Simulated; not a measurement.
CrF₆ (Im-3m) at 2 levels of theory

One geometry, relaxed with PBE; plane waves with PAW potentials, scalar-relativistic. No spin polarisation. +U rows take U_eff Cr 3.70 eV on the d shells. Gaps are the least over mesh and band path; pressure is positive in compression.

Space group Im-3m (No. 229). a = 6.529 Å, b = 6.529 Å, c = 6.529 Å, α = 90.00°, β = 90.00°, γ = 90.00°
| atom | site | symmetry | x | y | z |
| --- | --- | --- | --- | --- | --- |
| Cr | 2a | m-3m | 0.0000 | 0.0000 | 0.0000 |
| F | 12e | 4m.m | 0.2672 | 0.0000 | 0.0000 |

```
level  cutoff (eV)  k mesh  gap (eV)  pressure (GPa)
  PBE          420   6×6×6      2.06             0.0
```

Q: What comes out on the same cell with PBE+U?

A:
| level | cutoff (eV) | k mesh | gap (eV) | pressure (GPa) |
| --- | --- | --- | --- | --- |
| PBE+U | 420 | 6×6×6 | 2.05 | 0.1 |

The cell holds layers, chains or molecules and no dispersion correction was added, so their binding is poorly described.

It was reached by relaxing an invented guess, and it needn't be the stable form of this composition.

Wall times with 7 atoms in the input, where recorded: PBE cell relaxation, 9.7 s; PBE single point, 74 s; PBE+U single point, 83 s. They ran on one thread of Intel Xeon Platinum 8488C (Sapphire Rapids). Each time covers all that its run computed. The hosts were shared, so the times are rough. The program was a development build.
